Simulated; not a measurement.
input.yaml

```yaml
crystal:
  lattice:
    - [2.1706019836, 1.2531976396, 3.8710903194]
    - [-2.1706019836, 1.2531976396, 3.8710903194]
    - [0.0, -2.5063952791, 3.8710903194]
  atoms:
    - { symbol: Sb, position: [0.2313018554, 0.2313018554, 0.2313018554] }
    - { symbol: Sb, position: [0.7686981446, 0.7686981446, 0.7686981446] }
hamiltonian:
  xc: r2scan
  pseudopotentials:
    kind: paw
    paw:
      Sb: "pseudopotentials/Sb.paw"
basis:
  ecutwfc: 500
  fft_grid_basis: typed
kpoints:
  mp_grid: { grid: [14, 14, 14], shift: [0, 0, 0] }
magnetization:
  spin_polarized: false
scf:
  occupations: { method: fermi_dirac, width: 0.1 }
```

and its output:

```
Engine: dft, x86_64-unknown-linux-gnu
Pseudopotentials: kind: paw
Pseudopotential: Sb, paw, valence charge 15, recommended cutoff 500 eV (meta_gga) 
Functional definition: r2SCAN
  parameter k0 = 0.174
  parameter k1 = 0.065
  parameter a1 = 4.9479
  exchange = r2scan_x(k0 = k0, k1 = k1, a1 = a1)
  correlation = r2scan_c
Crystal: 2 atoms, lattice volume = 63.181 Å³
Basis set: ecut = 500 eV, 1593 PW (Γ), exchange–correlation on 144×144×144 points (64 copies of the dense FFT grid, shifted against one another)
Bands: 19, of which v1, the nominal top of the filled ones, is band 15 counted from 1 (14 counted from 0)
Symmetry: 12 space group operations
Space group: R-3m (ITA 166), of the structure as read, at distance tolerance 4.0e-5 Å
k-points: 288 of 2744
Non-local potential: Sb, projectors of the file, l = 0: 2, l = 1: 2, l = 2: 2, l = 3: 2
PAW form: soft (Blöchl's): semilocal exchange-correlation on the pseudo side does not see the compensation charge
PAW frozen core: Sb, regenerated for the run's functional (the file was generated under x = pbe(κ = 0.804, μ = 0.2195149727645171), c = pbe(β = 0.06672455060314922))
PAW one-centre angular grid: Sb, 590 points (default); XC on 160 Gauss nodes
Initial density: superposition of atomic densities (neutral atoms: chi_scale 0, normalization atom), corrected by the library's trained network
Initial wavefunctions: pseudopotential atomic-orbital guess
Functional: x = r2scan, c = r2scan; τ floored in thin density (d = 2e-4 eV/Å³)
SCF iter   1: F=—  HF=-12998.243155 eV  |F-HF|=—  |Δ(HF+E_count)|=         —  Δρ=5.15e-3  dr2=9.77e-3  dr2_τ=1.62e-3  ethr=1.77e-3  ⟨swp⟩=6.1  Hψ=28390  notcnv=0
SCF iter   2: F=—  HF=-12998.252906 eV  |F-HF|=—  |Δ(HF+E_count)|=   9.75e-3  Δρ=2.92e-3  dr2=3.59e-3  dr2_τ=4.75e-5  ethr=3.26e-5  ⟨swp⟩=2.7  Hψ=12098  notcnv=0
SCF iter   3: F=—  HF=-12998.253693 eV  |F-HF|=—  |Δ(HF+E_count)|=   7.87e-4  Δρ=6.32e-4  dr2=2.35e-4  dr2_τ=7.71e-6  ethr=1.20e-5  ⟨swp⟩=3.0  Hψ=9852  notcnv=0
SCF iter   4: F=—  HF=-12998.253689 eV  |F-HF|=—  |Δ(HF+E_count)|=   3.57e-6  Δρ=1.75e-4  dr2=2.67e-5  dr2_τ=3.43e-7  ethr=7.84e-7  ⟨swp⟩=3.0  Hψ=9896  notcnv=0
SCF iter   5: F=—  HF=-12998.253694 eV  |F-HF|=—  |Δ(HF+E_count)|=   4.57e-6  Δρ=6.23e-5  dr2=3.41e-6  dr2_τ=6.46e-8  ethr=8.91e-8  ⟨swp⟩=2.0  Hψ=6564  notcnv=0
SCF iter   6: F=—  HF=-12998.253695 eV  |F-HF|=—  |Δ(HF+E_count)|=   1.01e-6  Δρ=1.64e-5  dr2=1.63e-7  dr2_τ=6.69e-9  ethr=1.14e-8  ⟨swp⟩=3.0  Hψ=9890  notcnv=0
SCF iter   7: F=-12998.253695 eV  HF=-12998.253695 eV  |F-HF|=5.27e-9  |Δ(HF+E_count)|=   1.45e-7  Δρ=5.57e-6  dr2=1.61e-8  dr2_τ=5.70e-10  ethr=3.33e-10  ⟨swp⟩=3.0  Hψ=12256  notcnv=0
SCF 1 converged in 7 iterations: F = -12998.253695 eV  dr2 = 1.61e-8
SCF converged after 7 iterations
Free energy (F): -12998.253695 eV
Harris-Foulkes:  -12998.253695 eV  (|F-HF|=5.27e-9)
Internal energy: -12998.246391 eV  (E = F + TS)
E sigma→0 (E₀):  -12998.250043 eV
Entropy (-TS):   -0.007304 eV (-3.652 meV/atom)
Fermi energy:    9.445684 eV
--- Per-component energies (eV) ---
  E_band       = -377.654790
  E_kinetic    = 411.557796
  E_local      = -3275.957961  (includes V_loc(G=0)·N_el)
  E_nonlocal   = 725.761457
  E_hartree    = 1482.428463
  E_xc         = -254.058129
  E_vxc        = -204.658739  (∫ρ·V_xc dr)
  E_paw        = -9203.581186  (= ΣΔE_a)
  E_vpaw       = -1013.047463  (= ΣTr[D̂ρ^β])
  E_aug_tail   = -0.000001  (compensation charges beyond the density's cutoff)
  E_vtau       = 13.838388  (kinetic-family band-sum trace: ∫τ·v_τ [+ j·A + Jᵃ·Aᵃ] dr)
  E_ewald      = -2885.408903
  E_core_change = 1.012074  (= ΣΔE_core)
  E_smearing   = -0.007304  (= −TS)
  E_closure    = -0.000000  (closes the sum)
  Σ components = -12998.253695   (vs F -12998.253695, Δ=0.00e0)
```

The run behind this (2 atoms in its input) took 40 s of wall time on one thread (processor not recorded). The program was a development build.
